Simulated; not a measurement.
Method: DFT PBE, scalar-relativistic, plane waves, PAW. All cells share a 420 eV cutoff and Γ-centred k meshes spaced at most about 0.3 Å⁻¹ (about 0.25 or finer for metals, 2π included). No spin polarisation.

Each guess is relaxed in cell and atoms at zero pressure, on a coarse mesh first where it starts far from rest and then on a converged one. The steps can't lower the symmetry of the start, but it can rise. Energies are static (0 K, no zero-point motion).

Two unrelaxed guesses for HfGe3:

A.

```cif
data_structure
_symmetry_space_group_name_H-M 'P6_3/mmc'
_symmetry_Int_Tables_number 194
_cell_length_a 4.3282
_cell_length_b 4.3282
_cell_length_c 7.8108
_cell_angle_alpha 90.000
_cell_angle_beta 90.000
_cell_angle_gamma 120.000
_cell_volume 126.72
loop_
_atom_site_label
_atom_site_type_symbol
_atom_site_symmetry_multiplicity
_atom_site_Wyckoff_symbol
_atom_site_fract_x
_atom_site_fract_y
_atom_site_fract_z
_atom_site_occupancy
Hf1 Hf 2 c 0.66667 0.33333 0.75000 1
Ge1 Ge 4 f 0.66667 0.33333 0.40732 1
Ge2 Ge 2 b 0.00000 0.00000 0.75000 1
```

B.

```cif
data_structure
_symmetry_space_group_name_H-M 'Fm-3m'
_symmetry_Int_Tables_number 225
_cell_length_a 7.3180
_cell_length_b 7.3180
_cell_length_c 7.3180
_cell_angle_alpha 90.000
_cell_angle_beta 90.000
_cell_angle_gamma 90.000
_cell_volume 391.91
loop_
_atom_site_label
_atom_site_type_symbol
_atom_site_symmetry_multiplicity
_atom_site_Wyckoff_symbol
_atom_site_fract_x
_atom_site_fract_y
_atom_site_fract_z
_atom_site_occupancy
Hf1 Hf 4 a 0.00000 0.00000 0.00000 1
Ge1 Ge 8 c 0.25000 0.75000 0.75000 1
Ge2 Ge 4 b 0.50000 0.00000 0.00000 1
```

Question: Where do they end, and which end is lower?

Answer: A ends lower, by 112 meV/atom. A: P6_3/mmc at 15.8 Å³/atom → P6_3/mmc at 20.8 Å³/atom; B: Fm-3m at 24.5 Å³/atom → Fm-3m (BiF3 (D0_3) type) at 19.5 Å³/atom. Counting Ge atoms around Hf (those within 1.25 times the shortest such distance or 1.15 times the sum of covalent radii, 1.27 where that leaves under three; a plus sign parts nearer from farther groups), the end of A has Hf 5+6 and the end of B has Hf 8+6. End of A. Conventional cell: a = 4.565 Å, c = 9.215 Å. Around Hf lie 3 Ge at 2.64 Å, 2 Ge at 2.85 Å and 6 Ge at 3.17 Å; Ge on a site of symmetry 3m is surrounded by 1 Hf at 2.85 Å, 3 Ge at 2.85 Å, 3 Hf at 3.17 Å and 3 Ge at 3.17 Å; Ge on a site of symmetry -6m2 has 3 Hf at 2.64 Å and 6 Ge at 3.17 Å. End of B. Conventional cell: a = 6.781 Å. Around Hf lie 8 Ge at 2.94 Å and 6 Ge at 3.39 Å; Ge on a site of symmetry m-3m is surrounded by 8 Ge at 2.94 Å and 6 Hf at 3.39 Å; around Ge on a site of symmetry -43m lie 4 Ge at 2.94 Å, 4 Hf at 2.94 Å and 6 Ge at 3.39 Å.

Ends held by symmetry can be saddle points. Neither end is the lowest form computed: that has Hf and Ge ordered on hcp sites, space group Pmmn (No. 59) and lies 228 meV/atom below the better end. Even the lowest of the cells shown lies +0.08 eV/atom against the elements. These runs have no spin–orbit coupling, which can matter for Hf. Some types were kept out of the candidates beforehand, so the set may lack a known form.
